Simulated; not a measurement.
## Could TaCd3 exist in this structure?

Plane-wave DFT with scalar-relativistic PAW potentials. The crystal relaxes under PBE to Pm-3m with a = 4.297 Å, 19.83 Å³/atom. No spin polarisation. The structure is a made-up candidate, not known to be the stable one.

```cif
data_structure
_symmetry_space_group_name_H-M 'Pm-3m'
_symmetry_Int_Tables_number 221
_cell_length_a 4.2966
_cell_length_b 4.2966
_cell_length_c 4.2966
_cell_angle_alpha 90.000
_cell_angle_beta 90.000
_cell_angle_gamma 90.000
_cell_volume 79.32
loop_
_atom_site_label
_atom_site_type_symbol
_atom_site_symmetry_multiplicity
_atom_site_Wyckoff_symbol
_atom_site_fract_x
_atom_site_fract_y
_atom_site_fract_z
_atom_site_occupancy
Ta1 Ta 1 a 0.00000 0.00000 0.00000 1
Cd1 Cd 3 c 0.00000 0.50000 0.50000 1
```

**Question.** Test it against the elements, against displacements at the zone centre and against strain.

**Answer.**
- Energy over the elements: 0.286 eV/atom (PBE, standard states in the same functional, gases uncorrected)
- Optical modes at Γ: all 9 real, 102 to 158 cm⁻¹ (PBE, no gap at this level, so no LO-TO term)
- Least eigenvalue of the elastic tensor: 61 GPa (PBE, smearing 0.15 eV on a cell relaxed with it; where the run has no gap this value hangs on mesh and smearing)

It fails: it lies above its elements. It is a local minimum against these distortions, so it could at most be metastable.

Spin-orbit coupling is left out, which matters for the bands of heavy elements.

Timing: 5 timed runs behind this took 5.4 s to 4 min of wall time each (median 41 s), on one thread (processor not recorded). Among them: PBE cell relaxation (4 atoms), 41 s; PBE elastic-constant run (4 atoms), 3 min; PBE phonon run, 4 min. This isn't a like-for-like benchmark. The program was a development build.
